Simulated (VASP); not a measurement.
# MgO2 (I4/mcm) in VASP: further runs

The runs below take MgO2 through relaxation of cell and atoms, with PBE.

Program: VASP 6.6.1. These are calculated values, not measurements. Logs are shortened: lines on timing, memory, paths and dates and some standing lists are left out, and cuts for length are marked.

## Step 1: Starting point

Symmetry: I4/mcm, No. 140, tetragonal system. The conventional cell has a = 3.999 Å, b = 3.999 Å, c = 4.746 Å, α = 90.00°, β = 90.00°, γ = 90.00°. Mg (site symmetry 422) is surrounded by 8 O at 2.00 Å. O (site symmetry m2m) has 1 O at 1.30 Å as nearest neighbours.

The cell was built by a generator and needn't be a form met in nature.

## Step 2: Relaxation of cell and atoms, PBE, target pressure 104 GPa, at which the enthalpy is minimised

Input file INCAR:

```
PREC = Accurate
ENCUT = 520
EDIFF = 1E-7
ISMEAR = 0
SIGMA = 0.02
LREAL = F
LASPH = T
NELM = 100
ALGO = Normal
ISIF = 3
LWAVE = F
LCHARG = F
GGA = PE
IBRION = 2
NSW = 80
EDIFFG = -0.002
PSTRESS = 1040.0
KPAR = 4
```

Input file KPOINTS:

```
regular mesh
0
Gamma
  4 4 4
```

Input file POSCAR:

```
MgO2
1.0
   -1.9997000000      1.9997000000      2.3729000000
    1.9997000000     -1.9997000000      2.3729000000
    1.9997000000      1.9997000000     -2.3729000000
Mg O
2 4
Direct
    0.2500000000      0.2500000000      0.0000000000
    0.7500000000      0.7500000000      0.0000000000
    0.1151000000      0.6151000000      0.7302000000
    0.6151000000      0.8849000000      0.5000000000
    0.8849000000      0.3849000000      0.2698000000
    0.3849000000      0.1151000000      0.5000000000
```

Potentials or basis: VASP PAW PBE potentials, release 64 (Mg, O).

Run with:

```sh
cat potpaw_PBE.64/Mg/POTCAR potpaw_PBE.64/O/POTCAR > POTCAR
mpirun -np 4 vasp_std > vasp.out
```

OUTCAR:

```text
PREC = Accurate
   ENCUT = 520
   EDIFF = 1E-7
   ISMEAR = 0
   LREAL = F
   LASPH = T
   NELM = 100
   ISIF = 3
   GGA = PE
   IBRION = 2
   NSW = 80
   EDIFFG = -0.002
   PSTRESS = 1040.0

 ion  position               nearest neighbor table
   1  0.250  0.250  0.000-   5 2.00   3 2.00   6 2.00   6 2.00   4 2.00   3 2.00   4 2.00   5 2.00
                             2 2.37   2 2.37   4 2.77   6 2.77   4 2.77   3 2.77   6 2.77   3 2.77
   2  0.750  0.750  0.000-   5 2.00   4 2.00   3 2.00   4 2.00   6 2.00   6 2.00   3 2.00   5 2.00
                             1 2.37   1 2.37   4 2.77   6 2.77   4 2.77   3 2.77   3 2.77   6 2.77
   3  0.115  0.615  0.730-   5 1.30   2 2.00   1 2.00   1 2.00   2 2.00   1 2.77   2 2.77   2 2.77
                             1 2.77
   4  0.615  0.885  0.500-   6 1.30   2 2.00   2 2.00   1 2.00   1 2.00   1 2.77   2 2.77   1 2.77
                             2 2.77
   5  0.885  0.385  0.270-   3 1.30   2 2.00   1 2.00   2 2.00   1 2.00   1 2.77   2 2.77   2 2.77
                             1 2.77
   6  0.385  0.115  0.500-   4 1.30   1 2.00   1 2.00   2 2.00   2 2.00   2 2.77   2 2.77   1 2.77
                             1 2.77

  LATTYP: Found a body centered tetragonal cell.
 ALAT       =     3.9994000000
 C/A-ratio  =     1.1866279942

  Lattice vectors:

 A1 = (  -1.9997000000,   1.9997000000,   2.3729000000)
 A2 = (   1.9997000000,  -1.9997000000,   2.3729000000)
 A3 = (   1.9997000000,   1.9997000000,  -2.3729000000)

Analysis of symmetry for initial positions (statically):
=====================================================================
 Subroutine PRICEL returns:
 Original cell was already a primitive cell.

 Routine SETGRP: Setting up the symmetry group for a
 body centered tetragonal supercell.

 Subroutine GETGRP returns: Found 16 space group operations
 (whereof  8 operations were pure point group operations)
 out of a pool of 16 trial point group operations.

The static configuration has the point symmetry C_4h.
 The point group associated with its full space group is D_4h.

Analysis of symmetry for dynamics (positions and initial velocities):
=====================================================================
 Subroutine PRICEL returns:
 Original cell was already a primitive cell.

 Routine SETGRP: Setting up the symmetry group for a
 body centered tetragonal supercell.

 Subroutine GETGRP returns: Found 16 space group operations
 (whereof  8 operations were pure point group operations)
 out of a pool of 16 trial point group operations.

The dynamic configuration has the point symmetry C_4h.
 The point group associated with its full space group is D_4h.

 Subroutine INISYM returns: Found 16 space group operations
 (whereof  8 operations are pure point group operations),
 and found     1 'primitive' translations

----------------------------------------------------------------------------------------

                                     Primitive cell

  volume of cell :      37.9550

  direct lattice vectors                    reciprocal lattice vectors
    -1.999700000  1.999700000  2.372900000     0.000000000  0.250037506  0.210712630
     1.999700000 -1.999700000  2.372900000     0.250037506  0.000000000  0.210712630
     1.999700000  1.999700000 -2.372900000     0.250037506  0.250037506  0.000000000

  length of vectors
     3.691646596  3.691646596  3.691646596     0.326984047  0.326984047  0.353606432

  position of ions in fractional coordinates (direct lattice)
     0.250000000  0.250000000  0.000000000
     0.750000000  0.750000000  0.000000000
     0.115100000  0.615100000  0.730200000
     0.615100000  0.884900000  0.500000000
     0.884900000  0.384900000  0.269800000
     0.384900000  0.115100000  0.500000000

  ion indices of the primitive-cell ions
   primitive index   ion index
                 1           1
                 2           2
                 3           3
                 4           4
                 5           5
                 6           6

----------------------------------------------------------------------------------------

 KPOINTS: regular mesh

Automatic generation of k-mesh.
 Grid dimensions read from file:
 generate k-points for:    4    4    4

 Generating k-lattice:

  Cartesian coordinates                     Fractional coordinates (reciprocal lattice)
     0.000000000  0.062509376  0.052678158     0.250000000  0.000000000  0.000000000
     0.062509376  0.000000000  0.052678158     0.000000000  0.250000000  0.000000000
     0.062509376  0.062509376  0.000000000     0.000000000  0.000000000  0.250000000

  Length of vectors
     0.081746012  0.081746012  0.088401608

  Shift w.r.t. Gamma in fractional coordinates (k-lattice)
     0.000000000  0.000000000  0.000000000

 Subroutine IBZKPT returns following result:
 ===========================================

 Found     13 irreducible k-points:

 Following reciprocal coordinates:
            Coordinates               Weight
  0.000000  0.000000  0.000000      1.000000
  0.250000  0.000000  0.000000      8.000000
  0.500000  0.000000  0.000000      4.000000
  0.250000  0.250000  0.000000      8.000000
  0.500000  0.250000 -0.000000     16.000000
 -0.250000  0.250000  0.000000      4.000000
  0.500000  0.500000  0.000000      2.000000
  0.250000  0.250000  0.250000      2.000000
 -0.250000  0.250000  0.250000      4.000000
  0.500000  0.500000  0.250000      4.000000
 -0.250000  0.500000  0.250000      8.000000
 -0.250000 -0.250000  0.250000      2.000000
  0.500000  0.500000  0.500000      1.000000
   k-points           NKPTS =     13   k-points in BZ     NKDIM =     13   number of bands    NBANDS=     18
   number of dos      NEDOS =    301   number of ions     NIONS =      6
   total plane-waves  NPLWV =  21952
   dimension x,y,z NGX =    28 NGY =   28 NGZ =   28
   dimension x,y,z NGXF=    56 NGYF=   56 NGZF=   56
   ions per type =               2   4
   NGX,Y,Z   is equivalent  to a cutoff of  12.61, 12.61, 12.61 a.u.
   NGXF,Y,Z  is equivalent  to a cutoff of  25.22, 25.22, 25.22 a.u.
 SYSTEM =  unknown system
   PREC   = accura    normal or accurate (medium, high low for compatibility)
   ISTART =      0    job   : 0-new  1-cont  2-samecut
   ICHARG =      2    charge: 1-file 2-atom 10-const
   ISPIN  =      1    spin polarized calculation?
   LNONCOLLINEAR =      F non collinear calculations
   LSORBIT =      F    spin-orbit coupling
   LASPH  =      T    aspherical Exc in radial PAW
   ENCUT  =  520.0 eV  38.22 Ry    6.18 a.u.   6.86  6.86  6.86*2*pi/ulx,y,z
   NELM   =    100;   NELMIN=  2; NELMDL= -5     # of ELM steps
   EDIFF  = 0.1E-06   stopping-criterion for ELM
   LREAL  =      F    real-space projection
   EDIFFG = -.2E-02   stopping-criterion for IOM
   NSW    =     80    number of steps for IOM
   IBRION =      2    ionic relax: 0-MD 1-quasi-New 2-CG
   NFREE  =      1    steps in history (QN), initial steepest desc. (CG)
   ISIF   =      3    stress and relaxation
   ISYM   =      2    0-nonsym 1-usesym 2-fastsym
   POTIM  = 0.5000    time-step for ionic-motion
   TEBEG  =    0.0;   TEEND  =   0.0 temperature during run
   PSTRESS= 1040.0 pullay stress
   NELECT =      28.0000    total number of electrons
   NUPDOWN=      -1.0000    fix difference up-down
   EMIN   =  10.00;   EMAX   =-10.00  energy-range for DOS
   EFERMI =   0.00;   METHOD = LEGACY
   ISMEAR =     0;   SIGMA  =   0.02  broadening in eV -4-tet -1-fermi 0-gaus
   EFERMI_NEDOS =   21; number of points for ismear=-14 and -15
   IALGO  =     38    algorithm
   IMIX   =      4    mixing-type and parameters
     AMIX     =   0.40;   BMIX     =  1.00
     AMIX_MAG =   1.60;   BMIX_MAG =  1.00
  volume/ion in A,a.u.               =       6.33        42.69
  Fermi-wavevector in a.u.,A,eV,Ry     =   1.479237  2.795353 29.771486  2.188143
  Thomas-Fermi vector in A             =   2.593420
   LORBIT       =      0    0 simple, 1 ext, 2 COOP (PROOUT), +10 PAW based schemes
   GGA     = PE    functional components
   LHFCALC =     F    Hartree Fock is set to
   AEXX    =    0.0000 exact exchange contribution
   IVDW    =     0    specifies the selected vdW correction
   LEPSILON=     F    determine dielectric tensor
   LRPA    =     F    only Hartree local field effects (RPA)
 conjugate gradient relaxation of ions
 non-spin polarized calculation
 Gauss-broadening in eV      SIGMA  =   0.02
  energy-cutoff  :      520.00
  volume of cell :       37.96
 maximum number of plane-waves:      1033
   NGX = 13   NGY = 13   NGZ = 13

--------------------------------------- Ionic step        1  -------------------------------------------

 number of electron      27.9999987 magnetization

 Free energy of the ion-electron system (eV)
  ---------------------------------------------------
  ext. energy  EPLUGINS =         0.00000000
  ---------------------------------------------------
  free energy    TOTEN  =       -27.67907276 eV

  energy without entropy =      -27.67907276  energy(sigma->0) =      -27.67907276

------------------------ aborting loop because EDIFF is reached ----------------------------------------

  FORCE on cell =-STRESS in cart. coord.  units (eV):
  Direction    XX          YY          ZZ          XY          YZ          ZX
  --------------------------------------------------------------------------------------
  -------------------------------------------------------------------------------------
  Total       27.8375253     27.8375253     21.5165184      0.0000000      0.0000000      0.0000000
  in kB     1175.0925852   1175.0925852    908.2668425      0.0000000      0.0000000      0.0000000
  external PRESSURE =      46.1506710 kB  Pullay stress =    1040.0000000 kB
[... 109 lines left out ...]
  energy  without entropy=      -27.6297783824  energy(sigma->0) =      -27.62977838

  enthalpy is  TOTEN    =        -2.6401189422 eV   P V=       24.9896594402

[... ionic steps 4 to 12 ...]

--------------------------------------- Ionic step       13  -------------------------------------------

 number of electron      28.0000032 magnetization

------------------------ aborting loop because EDIFF is reached ----------------------------------------
[... 79 lines left out ...]
--------------------------------------- Ionic step       15  -------------------------------------------

 number of electron      28.0000032 magnetization

 Free energy of the ion-electron system (eV)
  ---------------------------------------------------
  ext. energy  EPLUGINS =         0.00000000
  ---------------------------------------------------
  free energy    TOTEN  =       -28.00374779 eV

  energy without entropy =      -28.00374779  energy(sigma->0) =      -28.00374779

 E-fermi :   8.8720     XC(G=0): -13.1099

 val. band max:        8.7106950141   @ k =   0.5000   0.5000   0.5000
 cond. band min:      12.4411950578   @ k =  -0.2500   0.2500   0.0000
 fundamental gap:      3.7305000437
 Fermi energy:         8.8720086087

 k-point     1 :       0.0000    0.0000    0.0000
  band No.  band energies     occupation
      1     -17.0122      2.00000
      2     -13.7310      2.00000
      3      -7.9240      2.00000
      4      -7.9240      2.00000
      5      -0.1977      2.00000
      6      -0.1275      2.00000
[... 299 lines left out ...]
  energy  without entropy=      -28.0037477933  energy(sigma->0) =      -28.00374779

  enthalpy is  TOTEN    =        -3.5616491530 eV   P V=       24.4420986402

 reached required accuracy - stopping structural energy minimisation
```

Wall time 31 s (4 MPI ranks of Intel Xeon 6975P-C (Granite Rapids), shared host); peak memory 0.15 GiB.

Results:

```yaml
Free_energy: -28.0037 eV
Relaxed_volume: 6.28 Å³/atom
Relaxed_cell: a = 3.681 Å, b = 3.681 Å, c = 3.681 Å, α = 114.27°, β = 114.27°, γ = 100.24°
Space_group_after_relaxing_to_0.05_Å: I4/mcm (No. 140)
Energy_change_on_relaxing_the_enthalpy_is_what_falls: -54.1 meV/atom
Ionic_steps: 15
Pressure_after_relaxing: 104.0 GPa
Band_gap_on_the_k_mesh: 3.73 eV, indirect (least direct gap 4.93 eV)
```

Step by step:
```tsv
step	energy change (eV)	largest force (eV/Å)	pressure (GPa)	volume (Å³)
1	0.0000	5.2960	108.62	37.96
2	1.8193	4.0264	97.88	38.93
3	0.0493	3.6476	92.05	38.50
4	-0.5582	1.8968	93.54	38.27
5	-0.5646	1.1182	99.30	38.09
6	-0.6330	0.1425	96.70	38.15
7	-0.6273	0.0579	97.09	38.14
8	-0.6248	0.1264	97.23	38.14
9	0.1820	0.0411	114.87	36.91
10	-0.3046	0.0619	104.31	37.62
11	-0.2979	0.0606	104.45	37.61
12	-0.3184	0.0821	103.98	37.65
13	-0.3113	0.0320	104.15	37.63
14	-0.3313	0.0155	103.87	37.66
15	-0.3247	0.0005	103.97	37.65
```

Final structure:
```
CELL_PARAMETERS angstrom
-1.99725 1.99725 2.35990
1.99725 -1.99725 2.35990
1.99725 1.99725 -2.35990
ATOMIC_POSITIONS crystal
Mg 0.25000 0.25000 0.00000
Mg 0.75000 0.75000 0.00000
O 0.12469 0.62469 0.74937
O 0.62469 0.87531 0.50000
O 0.87531 0.37531 0.25063
O 0.37531 0.12469 0.50000
```

Levels at points of the mesh, in eV from the valence-band top:
```tsv
k point	band 12	band 13	band 14	band 15	band 16	band 17
(0.00, 0.00, 0.00)	-3.91	-3.91	-0.53	5.16	5.16	8.40
(0.50, 0.00, 0.00)	-2.86	-2.39	-2.39	3.84	3.84	11.18
(0.50, 0.50, 0.00)	-2.88	-2.60	-1.63	4.47	4.89	10.76
(0.50, 0.50, 0.50)	-1.67	-1.67	0.00	4.93	4.93	12.32
```

Caveat: the k mesh is coarse (spacing up to 0.56 Å⁻¹), so the values aren't converged; the cell is relaxed towards a set pressure, so the enthalpy falls and the energy may rise. A k mesh can miss the band edges.

[end of part 1 of 2]
